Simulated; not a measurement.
# Cu3SbS4 (I-42m): equation of state with a fit from a Python script

Where is the equilibrium volume of Cu3SbS4 (I-42m), and how stiff is it? Aim: an equation of state with a fit, for Cu3SbS4 (I-42m), run from a script.

Computed with an electronic-structure code through its Python package. Level of theory: DFT PBE, plane waves, PAW.

**1. The system**

The structure is tetragonal, space group I-42m (No. 121). The conventional cell has a = 5.391 Å, b = 5.391 Å, c = 10.763 Å, α = 90.00°, β = 90.00°, γ = 90.00°. Around Cu (site symmetry -4) lie 4 S at 2.31 Å. Cu (site symmetry -42m) has 4 S at 2.33 Å as nearest neighbours. Sb (site symmetry -42m) has 4 S at 2.38 Å as nearest neighbours. S (site symmetry m) is surrounded by 3 Cu at 2.31 to 2.33 Å and 1 Sb at 2.38 Å.

No structure file is read: the coordinates are typed or built in the script.

**2. The code**

eos_cu3sbs4.py reads:

```python
'''Bulk modulus of Cu3SbS4 from an E(V) curve.'''

import argparse
import warnings

import dft as az
from ase.eos import EquationOfState
from ase.units import GPa
import numpy as np

parser = argparse.ArgumentParser(description='Bulk modulus of Cu3SbS4 from an E(V) curve.')
parser.add_argument('--smearing-width', type=float, default=0.01, help='smearing width (eV)')
parser.add_argument('--functional', required=True, help='exchange-correlation functional')
parser.add_argument('--ecut', type=float, required=True, help='basis')
parser.add_argument('--kmesh', type=int, nargs=3, required=True, help='k-point sampling')
args = parser.parse_args()

vectors0 = np.array([
    [-2.69555, 2.69555, 5.38165],
    [2.69555, -2.69555, 5.38165],
    [2.69555, 2.69555, -5.38165],
])
sites = [
    ('Cu', (0.25, 0.75, 0.5)),
    ('Cu', (0.75, 0.25, 0.5)),
    ('Cu', (0.5, 0.5, 0.0)),
    ('Sb', (0.0, 0.0, 0.0)),
    ('S', (0.61685, 0.61685, 0.49154)),
    ('S', (0.38315, 0.87469, 0.0)),
    ('S', (0.12531, 0.12531, 0.50846)),
    ('S', (0.87469, 0.38315, 0.0)),
]


def build(cell):
    crystal = az.Crystal(lattice=az.Lattice.of(cell))
    for symbol, position in sites:
        crystal = crystal.atom(symbol, position)
    return crystal


def main() -> None:
    warnings.simplefilter('ignore', az.DeckWarning)

    # scale the volume, keep shape and fractions
    volumes, energies, pressures = [], [], []
    for scale in np.linspace(0.88, 1.12, 7):
        cell = vectors0 * scale ** (1 / 3)
        setup = (
            build(cell).calculation()
            .occupations(az.OccupationsMethod.FERMI_DIRAC, width=args.smearing_width)
            .pseudopotentials('paw')
            .functional(args.functional)
            .basis(args.ecut)
            .kpoints(*args.kmesh)
            .stress()
        )
        rep = setup.run(threads=1).report
        volumes.append(abs(np.linalg.det(cell)) / len(sites))
        energies.append(rep['free_energy_ev'] / len(sites))
        pressures.append(np.trace(rep['stress_gpa']) / 3)
        print(f'V = {volumes[-1]:8.4f} A^3/atom  F = {energies[-1]:.5f} eV/atom  P = {pressures[-1]:8.3f} GPa')

    eos = EquationOfState(volumes, energies, eos='murnaghan')
    v0, e0, bulk = eos.fit()
    print(f'V0 = {v0:.4f} A^3/atom, E0 = {e0:.5f} eV/atom, B = {bulk / GPa:.1f} GPa')
    eos.plot('eos.png')


if __name__ == '__main__':
    main()
```

**3. The input behind the calls**

The engine receives this input (first run):

```yaml
crystal:
  lattice:
    - [-2.5831023591411175, 2.5831023591411175, 5.157148934752386]
    - [2.5831023591411175, -2.5831023591411175, 5.157148934752386]
    - [2.5831023591411175, 2.5831023591411175, -5.157148934752386]
  atoms:
    - { symbol: Cu, position: [0.25, 0.75, 0.5] }
    - { symbol: Cu, position: [0.75, 0.25, 0.5] }
    - { symbol: Cu, position: [0.5, 0.5, 0.0] }
    - { symbol: Sb, position: [0.0, 0.0, 0.0] }
    - { symbol: S, position: [0.61685, 0.61685, 0.49154] }
    - { symbol: S, position: [0.38315, 0.87469, 0.0] }
    - { symbol: S, position: [0.12531, 0.12531, 0.50846] }
    - { symbol: S, position: [0.87469, 0.38315, 0.0] }
basis:
  ecutwfc: 500.0
kpoints:
  mp_grid:
    grid: [6, 6, 6]
hamiltonian:
  xc: pbe
  pseudopotentials:
    kind: paw
scf:
  occupations:
    method: fermi_dirac
    width: 0.01
output:
  stress: true
```

**4. The run**

The run is started by

```
$ python eos_cu3sbs4.py --functional PBE --ecut 500.0 --kmesh 6 6 6
```

Output:

```text
V =  17.2053 A^3/atom  F = -3746.12356 eV/atom  P =   16.152 GPa
V =  17.9874 A^3/atom  F = -3746.18784 eV/atom  P =   10.412 GPa
V =  18.7694 A^3/atom  F = -3746.22723 eV/atom  P =    5.905 GPa
V =  19.5515 A^3/atom  F = -3746.24693 eV/atom  P =    2.305 GPa
V =  20.3336 A^3/atom  F = -3746.25103 eV/atom  P =   -0.521 GPa
V =  21.1156 A^3/atom  F = -3746.24270 eV/atom  P =   -2.807 GPa
V =  21.8977 A^3/atom  F = -3746.22438 eV/atom  P =   -4.629 GPa
V0 = 20.1767 A^3/atom, E0 = -3746.25130 eV/atom, B = 68.4 GPa
```

It took 4.3 min on 1 thread of Arm Neoverse V1, shared host; peak memory 0.66 GiB.

**5. What changed from run to run**

The engine's inputs for some of the other runs:

Run 2, against run 1:

```diff
@@ -3,3 +3,3 @@
-    - [-2.5831023591411175, 2.5831023591411175, 5.157148934752386]
-    - [2.5831023591411175, -2.5831023591411175, 5.157148934752386]
-    - [2.5831023591411175, 2.5831023591411175, -5.157148934752386]
+    - [-2.621661810514237, 2.621661810514237, 5.234132656620706]
+    - [2.621661810514237, -2.621661810514237, 5.234132656620706]
+    - [2.621661810514237, 2.621661810514237, -5.234132656620706]
```

Run 6, against run 1:

```diff
@@ -3,3 +3,3 @@
-    - [-2.5831023591411175, 2.5831023591411175, 5.157148934752386]
-    - [2.5831023591411175, -2.5831023591411175, 5.157148934752386]
-    - [2.5831023591411175, 2.5831023591411175, -5.157148934752386]
+    - [-2.7655953978386223, 2.7655953978386223, 5.521495232059587]
+    - [2.7655953978386223, -2.7655953978386223, 5.521495232059587]
+    - [2.7655953978386223, 2.7655953978386223, -5.521495232059587]
```

Run 7, against run 1:

```diff
@@ -3,3 +3,3 @@
-    - [-2.5831023591411175, 2.5831023591411175, 5.157148934752386]
-    - [2.5831023591411175, -2.5831023591411175, 5.157148934752386]
-    - [2.5831023591411175, 2.5831023591411175, -5.157148934752386]
+    - [-2.7993254952489486, 2.7993254952489486, 5.588837176645399]
+    - [2.7993254952489486, -2.7993254952489486, 5.588837176645399]
+    - [2.7993254952489486, 2.7993254952489486, -5.588837176645399]
```

A comment line of the script is reworded here; the code is as run.

**6. What each run gave**

The 7 runs, in the order started:

```csv
run,volume (Å³/atom),energy from run 5 (meV/atom),pressure (GPa),SCF cycles,CPU time (s)
1,17.205,127.47,16.15,9,31
2,17.987,63.19,10.41,9,33
3,18.769,23.80,5.90,9,35
4,19.552,4.10,2.30,10,39
5,20.334,0.00,-0.52,9,37
6,21.116,8.33,-2.81,9,40
7,21.898,26.65,-4.63,9,41
```

Energies are free energies F = E - TS of the smeared occupations. 

**7. Outcome**

```
                      quantity            value
                 runs compared                7
               range of energy  127.47 meV/atom
lowest point, volume (Å³/atom)           20.334
      equilibrium volume (fit)    20.17 Å³/atom
            bulk modulus (fit)           69 GPa
```

A third-order Birch-Murnaghan fit through the 7 points (the script's own form differs a little) has its minimum at 20.17 Å³ an atom, 3.2 % above the typed cell, with a bulk modulus of 69 GPa and dB/dP = 4.9. From that minimum the energy rises by 127.7 meV an atom on the compressed side and 26.9 meV on the expanded side. Notes:
- No spin polarisation was allowed.
- Shape and fractional positions are held along the curve, so the bulk modulus is an upper value where they are free to relax.
- Pressure is positive in compression.
